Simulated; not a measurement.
Two states of NaCrCNO

```
CELL_PARAMETERS angstrom
1.26473 -3.64369 -0.04521
-0.01206 1.99760 -3.29980
4.66350 3.66892 0.08258
ATOMIC_POSITIONS crystal
Na 0.48204 0.49056 0.49077
O 0.92492 0.09094 0.75003
C 0.99534 0.99390 0.98287
N 0.08836 0.96151 0.21611
Cr 0.70983 0.36664 0.05818
```

The numbers come from plane-wave PAW DFT: PBE, 420 eV, 5×5×3 (shifted by 0.5, 0.5, 0.5 steps) k points, fermi-dirac occupations (width 0.0607 eV). Nothing was relaxed.

State A: no moments (no spin polarisation). State B: Cr5 up (collinear spin).

Task: Compare the two self-consistent states.

Result: State B is lower by 300.5 meV an atom at zero smearing; in free energy at this smearing B lies -294.6 meV an atom from A.

```tsv
state	free energy (meV/atom)	largest moment in a small sphere (μB)	net moment (μB/cell)	gap on mesh (eV)	pressure (GPa)	largest force (eV/Å)
A	294.6	0.00	0.00	metal	-7.2	2.62
B	0.0	3.23	4.67	metal	0.3	2.21
```

Origin: a cell with a point defect, so it need not be a known compound. Caveats: semilocal functionals often miss the gap of such magnets; the k mesh is coarse if the cell is a metal; atoms or cell far from equilibrium.

Timing: of two timed runs behind this (inputs of 5 atoms), the shorter needed 8 s of wall time and the longer 19 s, on one thread (processor not recorded). The program was a development build.
